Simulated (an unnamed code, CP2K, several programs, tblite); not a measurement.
Energy against volume for Al3GaSb4, ordered on the zincblende lattice (I-42m) with 8 atoms a cell, at fixed shape and fractional coordinates, computed by several methods (PBE and r2SCAN, where shown, with plane waves in the unnamed code); the cell shown is that of r2SCAN. With free coordinates or axes held, a curve is too stiff, and on another method's shape its minimum isn't the method's own volume. The symmetry is I-42m (No. 121, tetragonal); a = 6.167 Å, c = 12.334 Å in the conventional setting, 29.32 Å³ an atom. Around Al lie 4 Sb at 2.67 Å; around Sb lie 1 Ga at 2.66 Å and 3 Al at 2.67–2.68 Å; around Al lie 4 Sb at 2.68 Å; around Ga lie 4 Sb at 2.66 Å. No spin polarisation and no zero-point or thermal motion; the cell was built from a prototype and may be hypothetical. Energies count from each curve's lowest point; fits are third-order Birch-Murnaghan.

```
Al Sb Ga
1.0
    -3.08368    3.08368    6.16713
     3.08368   -3.08368    6.16713
     3.08368    3.08368   -6.16713
Al Sb Ga
3 4 1
Direct
  0.75000 0.25000 0.50000
  0.50000 0.50000 0.00000
  0.25000 0.75000 0.50000
  0.12431 0.62621 0.00000
  0.87569 0.87569 0.50190
  0.62621 0.12431 0.00000
  0.37379 0.37379 0.49810
  0.00000 0.00000 0.00000
```

PBE, on the shape of its own relaxed cell:

| V (Å³/atom) | E (meV/atom) |
| --- | --- |
| 28.282 | 18.90 |
| 29.184 | 4.60 |
| 30.087 | 0.00 |
| 30.989 | 3.61 |
| 31.892 | 14.15 |

V₀ = 30.12 Å³ an atom and B₀ = 48 GPa.

**Question.** GFN1-xTB (tblite), on the shape of the cell shown, as a cluster of 64 atoms at the zone centre, gives
```tsv
V (Å³/atom)	E (meV/atom)
25.803	10.01
27.562	0.00
29.322	33.06
31.081	93.51
32.840	171.44
```
This method gives a far smaller gap than DFT in a full basis, or none.
What equilibrium volume and bulk modulus follow?

**Answer.** V₀ = 27.00 Å³ an atom and B₀ = 68 GPa.

light PBE (260 eV, its own mesh), on the shape of the cell shown:

| V (Å³/atom) | E (meV/atom) |
| --- | --- |
| 26.976 | 60.51 |
| 28.149 | 31.15 |
| 29.322 | 26.90 |
| 30.495 | 0.00 |
| 31.668 | 15.06 |
| 32.840 | 10.60 |

The points scatter about a smooth fit, as a low cutoff and a light mesh can make them, so no fit is quoted.

PBE/SZV (CP2K), on the shape of the cell shown:
```csv
V (Å³/atom),E (meV/atom)
25.803,154.11
27.562,49.84
29.322,4.53
31.081,0.00
32.840,26.32
```
V₀ = 30.38 Å³ an atom and B₀ = 53 GPa.

r2SCAN, on the shape of its own relaxed cell:
```tsv
V (Å³/atom)	E (meV/atom)
27.562	20.28
28.442	4.78
29.322	0.00
30.201	4.32
31.081	16.36
```
V₀ = 29.32 Å³ an atom and B₀ = 55 GPa.

Spin-orbit coupling is left out, which matters wherever the heavy atoms make up the band edges.

Wall times, where recorded: PBE single point in the unnamed code (11 runs, 8 atoms), 0.92 to 16 s each on 2 threads; r2SCAN single point in the unnamed code (5 runs, 8 atoms), 27 to 31 s each on 2 threads. They ran on Arm Neoverse V2. The hosts were shared, so the times are rough. The unnamed code was a development build.
